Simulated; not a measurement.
These are results of DFT PBE, scalar-relativistic, plane waves, PAW, and for the lanthanide a 4f-in-core norm-conserving potential, in the program, not measurements. Cutoff 660 eV, Γ-centred meshes of about 0.25 Å⁻¹ or finer for metals and 0.3 Å⁻¹ for insulators (2π included), Gaussian smearing. No spin polarisation.

All energies are static (0 K, no zero-point motion).

Compare these two cells of Na4PrF, each relaxed at this level.

1.

```yaml
crystal:
  lattice:
    - [4.59719, 0.00000, 0.00000]
    - [0.00000, 4.59719, 0.00000]
    - [0.00000, 0.00000, 8.39701]
  atoms:
    - { symbol: Na, position: [0.00000, 0.00000, 0.71431] }
    - { symbol: Na, position: [0.00000, 0.00000, 0.28569] }
    - { symbol: Na, position: [0.50000, 0.00000, 0.00000] }
    - { symbol: Na, position: [0.00000, 0.50000, 0.00000] }
    - { symbol: Pr, position: [0.50000, 0.50000, 0.50000] }
    - { symbol: F, position: [0.00000, 0.00000, 0.00000] }
```

2.

```yaml
crystal:
  lattice:
    - [-1.71569, 4.96516, 5.33406]
    - [1.71569, -4.96516, 5.33406]
    - [1.71569, 4.96516, -5.33406]
  atoms:
    - { symbol: Na, position: [0.48445, 0.64426, 0.84019] }
    - { symbol: Na, position: [0.80407, 0.64426, 0.15981] }
    - { symbol: Na, position: [0.51555, 0.35574, 0.15981] }
    - { symbol: Na, position: [0.19593, 0.35574, 0.84019] }
    - { symbol: Pr, position: [0.00000, 0.00000, 0.00000] }
    - { symbol: F, position: [0.50000, 0.50000, 0.00000] }
```

Question: Which would you expect to be lower, and how large is the difference?

Answer: Cell 2 is lower, by 9 meV/atom. Cell 1 has space group P4/mmm (No. 123), 29.6 Å³/atom and no gap on its mesh; cell 2 has space group Immm (No. 71), 30.3 Å³/atom and no gap. Counting Na or Pr atoms around F (for each partner element, those within 1.25 times its shortest distance or 1.15 times the sum of covalent radii, where it is the nearest in units of that sum or under 1.3), cell 1 has F 6 and cell 2 has F 4. In cell 1, Na on a site of symmetry 4mm has 1 F at 2.40 Å, 4 Na at 3.32 Å, 1 Na at 3.60 Å and 4 Pr at 3.72 Å; Pr has 8 Na at 3.72 Å; F is surrounded by 6 Na at 2.30–2.40 Å; 1 more site not described. In cell 2, Na has 1 F at 2.21 Å, 6 Na at 3.08–3.43 Å, 2 F at 4.08 Å and 3 Pr at 4.09–4.11 Å; Pr is surrounded by 2 Pr at 3.43 Å and 12 Na at 4.09–4.11 Å; around F lie 4 Na at 2.21 Å. Both come from trial cells of a structure search, whose lowest cell (R-3m, 28.4 Å³/atom) lies 163 meV/atom below the lower of the two.

The k mesh leaves some 4 meV/atom of noise in the energy of each metallic cell. Cells relaxed within their symmetry can be saddle points. Some structure types and database cells were kept out of the candidates from the start, so a known form may be missing.

The lanthanide is trivalent by construction, without f bands, f moments or other valences.

Timing: 3 of the runs behind this (PBE cell relaxation; inputs of 6 atoms) took 2 to 8.4 min of wall time each, on one thread of Arm Neoverse V1. Launch command: `dft run input.yaml --threads 1 --pin off --max-ram 2816MiB --backend cpu --events-out ev --progress --plain --runs-dir out`. The hosts were shared with other jobs. The program was a development build.
